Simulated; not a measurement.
## Structures of LiNb$_{3}$: which is lowest?

Plane-wave DFT with scalar-relativistic PAW potentials, cutoff 420 eV, Γ-centred meshes chosen by cell and gap, Gaussian smearing with energies taken to zero width. Every cell was relaxed (cell and atoms) in a run of its own, within the symmetry of its start. Functional: PBE.

Relaxed structures (starts from databases or built by putting these elements on another compound's sites):
A. Pm-3n, 8 atoms in the computed cell, a = 5.162 Å; sites (symmetry × multiplicity) Li m-3. × 2, Nb -4m.2 × 6; start: built
B. P4/mmm, 4 atoms in the computed cell, a = 4.499 Å, c = 3.371 Å; sites (symmetry × multiplicity) Li 4/mmm × 1, Nb 4/mmm × 1 + mmm. × 2; start: built

Question: Rank them by energy. Could pressure change the order?

Answer:
| structure | group | E − E(lowest) (meV/atom) | V (Å³/atom) | gap on mesh (eV) |
| --- | --- | --- | --- | --- |
| B | P4/mmm | 0.0 | 17.06 | 0.00 |
| A | Pm-3n | 59 | 17.20 | 0.00 |

B is lowest, 59 meV/atom under A. The lowest is also the densest of these, so pressure wouldn't bring one of the others in at first order. Other structures may lie lower than all of these, and vibrations aren't counted.

Run times: of two timed runs behind this (PBE cell relaxation; inputs of 4 to 8 atoms), the shorter took 38 s of wall time and the longer 59 s, on one thread of Intel Xeon 6975P-C (Granite Rapids) or Intel Xeon Platinum 8488C (Sapphire Rapids). The hosts were shared, and the program was a development build.
